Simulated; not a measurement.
A series in volume per atom on S

Results calculated with a development build, not measured. Equation of state of a cubic crystal from periodic Kohn-Sham density functional theory without spin; pressure of the converged LAPW basis.

Cell of the first row (space group Fd-3m, No. 227):
```
S
1.0
      0.0000     2.8168     2.8168
      2.8168     0.0000     2.8168
      2.8168     2.8168     0.0000
S
2
Direct
  0.00000 0.00000 0.00000
  0.25000 0.25000 0.25000
```

Settings of every row: formula S; structure type diamond; functional r2SCAN; spin treatment none; k mesh 10x10x10; occupation method fermi-dirac; occupation width 0.1 eV; datasets all-electron LAPW; dirac inner shells no; nucleus point.

Limits: a cubic model structure, not a phase known at ambient conditions; modest k-mesh, values are not fully converged in k.

```csv
row,volume per atom (Å³),pressure (GPa),energy above lowest point (meV/atom)
1,22.351,3.548,16.27
2,23.079,?,?
3,23.808,0.172,0
4,24.537,-1.21,2.43
5,25.266,-2.414,10.74
```

Question: what pressure and energy above lowest point should row 2 give?

Worked fit of pressure. Take u = (V_r/V)^(2/3) − 1 with V_r = 24.172 Å³ an atom, which is twice the finite (Eulerian) strain; such expansions in the strain, on which the Birch-Murnaghan equation of state is built, carry the rest volume and the bulk modulus. The shown rows have u = 0.0536, 0.01017, -0.00994, -0.02908. Least squares give pressure = −0.5413 + 68.593 × u + 143.68 × u² GPa; a straight line predicts inner rows, each left out in turn, worse (root mean square 0.15 against 0.0023 GPa). The rows lie off it by 0.000, 0.001, -0.001, 0.000. The pressure vanishes at u = 0.0078, or V = 23.89 Å³ an atom, and there the bulk modulus at fixed shape and fractions is B = −V dP/dV = (2/3)(1 + u) dP/du = 47.6 GPa. The withheld row has u = 0.03133, so the fit gives −0.5413 + 68.593 × (0.03133) + 143.68 × (0.03133)² = 1.749 GPa.

The calculation gave 1.752 GPa. The fit lies 0.003 GPa (0.05 % of the column's range) below it; its largest miss of a shown row is 0.001 GPa.

Worked fit of energy above lowest point. Take u = (V_r/V)^(2/3) − 1 with V_r = 24.172 Å³ an atom, which is twice the finite (Eulerian) strain; such expansions in the strain, on which the Birch-Murnaghan equation of state is built, carry the rest volume and the bulk modulus. The shown rows have u = 0.0536, 0.01017, -0.00994, -0.02908. Least squares give energy above lowest point = 0.44 − 125.43 × u + 7851.3 × u² meV/atom; a straight line predicts inner rows, each left out in turn, worse (root mean square 8.1 against 0.067 meV/atom). The rows lie off it by 0.00, 0.02, -0.03, 0.01. Its lowest point lies at u = 0.0080, or V = 23.89 Å³ an atom, and the curvature there gives the bulk modulus at fixed shape and fractions, B = (4/9)(1 + u)² E″(u)/V = 47.6 GPa. The withheld row has u = 0.03133, so the fit gives 0.44 − 125.43 × (0.03133) + 7851.3 × (0.03133)² = 4.22 meV/atom.

The calculation gave 4.3 meV/atom. The fit lies 0.08 meV/atom (1.9 % of the value, 0.49 % of the column's range) below it; its largest miss of a shown row is 0.03 meV/atom.
